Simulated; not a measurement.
Here are 2 structures of SnFBr, each relaxed with r2SCAN. No spin polarisation and no zero-point or thermal terms; whether a cell exists isn't addressed.

Janus 1T monolayer:
```
Sn F Br
1.0
     4.06142    0.00000    0.00000
    -2.03071    3.51729    0.00000
     0.00000    0.00000   29.08264
Sn F Br
1 1 1
Direct
  0.00000 0.00000 0.32314
  0.33333 0.66667 0.34471
  0.66667 0.33333 0.26054
```
Periodic in the plane only; c spans the vacuum.

Janus 2H monolayer:
```cif
data_structure
_symmetry_space_group_name_H-M 'P 1'
_symmetry_Int_Tables_number 1
_cell_length_a 3.8742
_cell_length_b 3.8742
_cell_length_c 29.4763
_cell_angle_alpha 90.000
_cell_angle_beta 90.000
_cell_angle_gamma 120.000
_cell_volume 383.15
loop_
_atom_site_label
_atom_site_type_symbol
_atom_site_fract_x
_atom_site_fract_y
_atom_site_fract_z
_atom_site_occupancy
Sn1 Sn 0.33333 0.66667 0.31586 1
F1 F 0.66667 0.33333 0.35157 1
Br1 Br 0.66667 0.33333 0.24856 1
```
The sheet repeats along a and b alone.

Question: Which is lowest in energy with r2SCAN, and by how much?

Answer: Among these cells the lowest with r2SCAN is Janus 1T monolayer, 148 meV an atom below the next, Janus 2H monolayer. Other structures, not computed here, could lie lower.

Question: Does the order change among the functionals that relaxed these cells?

Answer: Not for the lowest cell. PBEsol, LDA, PBE agree on the lowest cell. PBEsol: Janus 1T monolayer 0, Janus 2H monolayer 126 meV an atom. LDA: Janus 1T monolayer 0, Janus 2H monolayer 129 meV an atom.

Question: What gaps does HSE06 give on these cells?

Answer: Janus 1T monolayer: 3.63 i (K → Γ); Janus 2H monolayer: 3.42 i (K → M) (eV; d direct, i indirect).

Question: What gaps does PBE give on these cells?

Answer: Janus 1T monolayer: 2.75 i (K → Γ); Janus 2H monolayer: 2.63 i (K–Γ (0.20) → M) (eV; d direct, i indirect).

Spin-orbit coupling is left out, which matters wherever the heavy atoms make up the band edges.

The meshes of the hybrids are coarse, so their gaps aren't converged to the digits shown.

For some runs the program warns that the potential is rough where the density is thin, which bears on the empty states there.

Cost: 16 timed runs behind this (inputs of 3 atoms) took 7.5 s to 8.1 min of wall time each (median 42 s), on 4 threads of Arm Neoverse V1 or Intel Xeon at 2.5 GHz (Skylake/Cascade Lake). For example: PBE band structure (2 runs), 7.5 to 16 s each; r2SCAN single point (2 runs), 14 to 30 s each; PBEsol relaxation (2 runs), 21 to 24 s each; r2SCAN relaxation (2 runs), 54 to 59 s each; PBE relaxation (2 runs), 53 s to 2.3 min each; HSE06 single point (2 runs), 3.3 to 8 min each. Each time covers all that its run computed. The hosts were shared, so the times are rough. The program was a development build.
